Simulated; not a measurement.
**Two states of CoCl$_{2}$**

```
CELL_PARAMETERS angstrom
5.88777 0.00000 0.00000
0.00000 5.88777 0.00000
0.00000 0.00000 3.87034
ATOMIC_POSITIONS crystal
Co 0.00000 0.00000 0.00000
Co 0.50000 0.50000 0.50000
Cl 0.30400 0.30400 0.00000
Cl 0.69600 0.69600 0.00000
Cl 0.80400 0.19600 0.50000
Cl 0.19600 0.80400 0.50000
```

Method: PBE, with U_eff = 6.18 eV on Co d (all-electron-ortho-atomic projectors); PAW, plane waves to 420 eV, 4×4×6 Γ-centred mesh, fermi-dirac occupations (width 0.0499 eV), atoms fixed.

State A: Co1 up, Co2 down (collinear spin). State B: Co1 up, Co2 up (collinear spin).

Problem. Compare the two self-consistent states.

Solution. State A is lower by 4.7 meV an atom at zero smearing.

```tsv
state	free energy (meV/atom)	largest moment in a small sphere (μB)	net moment (μB/cell)	gap on mesh (eV)	pressure (GPa)	largest force (eV/Å)
A	0.0	2.74	0.00	3.20	-2.1	0.15
B	4.7	2.76	6.00	3.10	-1.9	0.15
```

Origin: a known structure type with other elements, at an estimated volume, so it need not be a known compound. Caveats: gaps of Fe, Co and Ni magnets come out low on these datasets.

Of two timed runs behind this (inputs of 6 atoms), the shorter needed 42 s of wall time and the longer 53 s, on one thread (processor not recorded). The program was a development build.
